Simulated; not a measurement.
# Al started in the widest void in diamond Si, 65 atoms, charge +3

Level of theory: DFT, PBEsol, PAW, plane waves.

Command:

```sh
dft run in.yaml --threads 8 --pin off --max-ram 118750MiB --runs-dir r --events-out ev --progress --plain --backend cuda --devices 0, --max-vram 170GiB
```

The input less its lattice and atoms:

```yaml
crystal:
  symmetry: { detect: false }
kpoints:
  mp_grid: { grid: [1, 1, 1], shift: [0.25, 0.25, 0.25] }
hamiltonian:
  xc: pbesol
total_charge: 3
scf:
  occupations: { method: fermi_dirac, width: 0.01 }
relax:
  f_tol: 0.03
  max_steps: 80
  escape_saddle: false
  adjacent_minimum: "off"
output:
  forces: true
  eigenvalues: true
  populations: true
  charged_corrections: { epsilon: 11.7 }
```

Start:

```
Si Al
1.0
    10.86558    0.00000    0.00000
     0.00000   10.86558    0.00000
     0.00000    0.00000   10.86558
Si Al
64 1
Cartesian
  10.8318 10.8561 0.0131
  10.8587 10.8332 5.4522
  0.0262 5.4164 10.8588
  0.0253 5.4351 5.4429
  5.4247 10.8502 0.0182
  5.4447 0.0187 5.4345
  5.3921 5.4007 0.0280
  5.4638 5.4764 5.4129
  1.3727 1.3538 1.3452
  1.3628 1.3803 6.7873
  1.3496 6.8048 1.3483
  1.3960 6.7754 6.7634
  6.7767 1.3244 1.3741
  6.7796 1.3539 6.7970
  6.8094 6.7870 1.3759
  6.7938 6.8250 6.7673
  2.7129 2.7331 10.8457
  2.7276 2.7140 5.4886
  2.7368 8.1481 0.0217
  2.7061 8.1793 5.4611
  8.1626 2.7388 0.0090
  8.1314 2.7252 5.4476
  8.1197 8.1630 10.8403
  8.1683 8.1680 5.4388
  4.0573 4.0959 1.3504
  4.1079 4.0572 6.7913
  4.0700 9.5173 1.3554
  4.0625 9.5353 6.8078
  9.5285 4.0698 1.3652
  9.5164 4.0970 6.8051
  9.5176 9.5123 1.3357
  9.5236 9.5095 6.7725
  2.7105 10.8386 2.7233
  2.7159 0.0026 8.1491
  2.7197 5.4099 2.6908
  2.7330 5.4319 8.1157
  8.1477 10.8590 2.7154
  8.1430 10.8598 8.1197
  8.1400 5.4513 2.7271
  8.1631 5.4011 8.1315
  4.0907 1.3394 4.0831
  4.1313 1.3853 9.5285
  4.0869 6.8363 4.0686
  4.0552 6.7783 9.5051
  9.4988 1.3775 4.0834
  9.5156 1.3702 9.5130
  9.5357 6.8376 4.0916
  9.4989 6.8047 9.5184
  0.0391 2.6922 2.6993
  0.0309 2.7148 8.1360
  10.8647 8.1408 2.6924
  0.0077 8.1567 8.1355
  5.4333 2.7103 2.6904
  5.4095 2.7628 8.1249
  5.4338 8.1333 2.7139
  5.4083 8.1503 8.1485
  1.3467 4.0847 4.0659
  1.3449 4.0359 9.4896
  1.3774 9.5088 4.0978
  1.3566 9.5313 9.5446
  6.7614 4.0516 4.0609
  6.7884 4.0715 9.5014
  6.7878 9.4973 4.0623
  6.7740 9.5321 9.5141
  4.0684 4.0548 4.0822
```

Steps:

```json
{"step": "start", "energy less the first (eV)": "0.000", "largest force component (eV/Å)": "1.473"}
{"step": "1", "energy less the first (eV)": "-0.899", "largest force component (eV/Å)": "0.415"}
{"step": "2", "energy less the first (eV)": "-0.946", "largest force component (eV/Å)": "0.118"}
{"step": "3", "energy less the first (eV)": "-0.954", "largest force component (eV/Å)": "0.055"}
{"step": "4", "energy less the first (eV)": "-0.959", "largest force component (eV/Å)": "0.014"}
```

A structure on the way, about -0.90 eV from the start:

```
Si Al
1.0
    10.86558    0.00000    0.00000
     0.00000   10.86558    0.00000
     0.00000    0.00000   10.86558
Si Al
64 1
Direct
  0.99785 0.99853 0.99888
  0.99760 0.99791 0.49852
  0.99856 0.49877 0.99765
  0.00099 0.50235 0.50147
  0.49871 0.99894 0.99790
  0.50213 0.00113 0.50155
  0.50136 0.50134 0.00056
  0.50742 0.50693 0.50469
  0.12347 0.12298 0.12327
  0.11949 0.12014 0.63028
  0.11942 0.62978 0.11914
  0.12546 0.62600 0.62550
  0.62992 0.11913 0.11984
  0.62687 0.12431 0.62593
  0.62732 0.62614 0.12454
  0.63247 0.63148 0.63148
  0.24709 0.24794 0.99880
  0.24572 0.24526 0.50837
  0.25044 0.75146 0.99870
  0.24833 0.75122 0.50179
  0.75154 0.25093 0.99851
  0.75056 0.24920 0.50177
  0.75011 0.75044 0.99901
  0.75299 0.75301 0.49982
  0.37407 0.37621 0.12113
  0.37621 0.37494 0.62934
  0.37538 0.87489 0.12447
  0.37478 0.87616 0.62540
  0.87546 0.37496 0.12492
  0.87577 0.37661 0.62542
  0.87507 0.87532 0.12304
  0.87630 0.87601 0.62705
  0.24773 0.99868 0.24765
  0.25041 0.99860 0.75169
  0.24584 0.50381 0.24418
  0.24881 0.50235 0.75027
  0.75115 0.99834 0.25043
  0.75035 0.00001 0.75023
  0.75140 0.50251 0.24808
  0.75299 0.49856 0.75237
  0.37491 0.12217 0.37488
  0.37579 0.12665 0.87470
  0.37653 0.62928 0.37501
  0.37500 0.62495 0.87562
  0.87413 0.12569 0.37500
  0.87473 0.12401 0.87527
  0.87577 0.62617 0.37598
  0.87542 0.62777 0.87523
  0.00011 0.24683 0.24735
  0.99862 0.25031 0.75131
  0.99782 0.75051 0.24931
  0.00028 0.75030 0.75025
  0.50514 0.24602 0.24403
  0.50218 0.24942 0.74970
  0.50256 0.75008 0.24831
  0.49871 0.75200 0.75208
  0.12196 0.37472 0.37426
  0.12442 0.37424 0.87380
  0.12528 0.87464 0.37507
  0.12356 0.87553 0.87550
  0.62795 0.37523 0.37368
  0.62541 0.37522 0.87520
  0.62523 0.87528 0.37537
  0.62702 0.87580 0.87570
  0.37448 0.37391 0.37620
```

End:

```xyz
65
Lattice="10.8656 0.0000 0.0000 0.0000 10.8656 0.0000 0.0000 0.0000 10.8656" Properties=species:S:1:pos:R:3 pbc="T T T"
Si   10.8527   10.8528   10.8484
Si   10.8485   10.8485    5.4023
Si   10.8492    5.4052   10.8448
Si    0.0085    5.4511    5.4467
Si    5.4051   10.8488   10.8448
Si    5.4518    0.0077    5.4463
Si    5.4520    5.4516    0.0018
Si    5.5285    5.5284    5.5232
Si    1.3406    1.3412    1.3382
Si    1.2850    1.2856    6.8503
Si    1.2851    6.8498    1.2858
Si    1.3553    6.8044    6.8016
Si    6.8485    1.2860    1.2855
Si    6.8036    1.3563    6.8010
Si    6.8038    6.8041    1.3532
Si    6.8938    6.8943    6.8938
Si    2.6896    2.6887   10.8536
Si    2.6492    2.6481    5.4982
Si    2.7236    8.1576   10.8496
Si    2.7044    8.1548    5.4532
Si    8.1585    2.7232   10.8497
Si    8.1560    2.7036    5.4525
Si    8.1547    8.1541    0.0004
Si    8.1786    8.1782    5.4168
Si    4.0695    4.0692    1.3159
Si    4.0822    4.0818    6.8291
Si    4.0741    9.5010    1.3638
Si    4.0826    9.5170    6.7832
Si    9.5006    4.0749    1.3638
Si    9.5175    4.0820    6.7831
Si    9.5099    9.5089    1.3528
Si    9.5196    9.5200    6.8076
Si    2.6894   10.8565    2.6858
Si    2.7242   10.8492    8.1570
Si    2.6535    5.4975    2.6464
Si    2.7046    5.4561    8.1518
Si    8.1603   10.8501    2.7203
Si    8.1546    0.0037    8.1511
Si    8.1562    5.4560    2.7010
Si    8.1805    5.4171    8.1755
Si    4.0671    1.3217    4.0658
Si    4.0738    1.3675    9.4973
Si    4.0828    6.8331    4.0784
Si    4.0819    6.7884    9.5125
Si    9.5008    1.3675    4.0707
Si    9.5078    1.3576    9.5064
Si    9.5161    6.7882    4.0796
Si    9.5194    6.8107    9.5164
Si   10.8559    2.6897    2.6856
Si   10.8503    2.7252    8.1580
Si   10.8505    8.1609    2.7225
Si    0.0025    8.1553    8.1522
Si    5.4982    2.6543    2.6483
Si    5.4556    2.7047    8.1526
Si    5.4558    8.1566    2.7008
Si    5.4177    8.1812    8.1767
Si    1.3223    4.0664    4.0655
Si    1.3690    4.0743    9.4978
Si    1.3690    9.5012    4.0722
Si    1.3578    9.5076    9.5071
Si    6.8337    4.0829    4.0797
Si    6.7890    4.0814    9.5129
Si    6.7891    9.5157    4.0791
Si    6.8120    9.5200    9.5170
Al    4.0887    4.0903    4.0914
```

The run converged.

Time: 4.5 s of wall time on one NVIDIA GB200 with 8 processor threads, on a host shared with other runs; peak host memory 1.7 GiB.

Question: How much energy did the relaxation gain, and which atom moved most?

Answer: 0.96 eV in 4 steps, from a start with small random displacements (neighbours that lie too close to an added atom are first pushed off); atom 16 (Si) moved 0.18 Å, the median atom 0.04 Å (drift of the whole cell removed).

The run had no spin, and a state with a moment may lie lower. The one k point has no symmetry partners, which can distort the end along one axis.
